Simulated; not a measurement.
## Structure optimisation: lanthanum, simple cubic

Theory: DFT, PBE, plane waves (420 eV) with PAW, scalar-relativistic.

k-point mesh 9×9×9, Fermi-Dirac smearing 0.05 eV, starting moments 1.00 μB. Cell and atoms relax.

Starting structure:

```yaml
crystal:
  lattice:
    - [3.4315615435, 0.0, 0.0]
    - [0.0, 3.4315615435, 0.0]
    - [0.0, 0.0, 3.4315615435]
  atoms:
    - { symbol: La, position: [0.0, 0.0, 0.0], spin: 1.0 }
hamiltonian:
  xc: pbe
  pseudopotentials:
    kind: paw
    paw:
      La: "pseudopotentials/La.paw"
basis:
  ecutwfc: 420
  fft_grid_basis: typed
kpoints:
  mp_grid: { grid: [9, 9, 9], shift: [0, 0, 0] }
magnetization:
  spin_polarized: true
scf:
  occupations: { method: fermi_dirac, width: 0.05 }
relax:
  max_steps: 60
  f_tol: 0.01
  cell: {}
```

Question: What cell does the relaxation end in?

Answer: Pm-3m with a = 3.322 Å; 36.65 Å³ per atom against 40.41 at the start (-9.3 %).

Question: How much energy does the relaxation gain?

Answer: 26.0 meV per atom.

Path of the relaxation (the plane waves are chosen anew near the end, which can shift the energy a little):

| step | E − E(final) (meV/atom) | V (Å³/atom) | P (GPa) | max force (eV/Å) |
| --- | --- | --- | --- | --- |
| 0 | 26.03 | 40.409 | -2.05 | 0.000 |
| 1 | 4.03 | 38.070 | -0.90 | 0.000 |
| 2 | -0.03 | 36.427 | 0.15 | 0.000 |
| 3 | -0.12 | 36.654 | -0.01 | 0.000 |
| 4 | 0.00 | 36.654 | 0.00 | 0.000 |

Question: Which magnetic state does it end in?

Answer: non-magnetic.

A run of the PBE relaxation behind this took 7.5 s of wall time on 2 threads of Arm Neoverse V1, with a peak memory of 0.29 GiB. The command was `dft run input.yaml --threads 2 --pin off --max-ram 6144MiB --backend cpu --events-out ev --progress --plain --runs-dir out`. The host was shared with other jobs. The program was a development build.
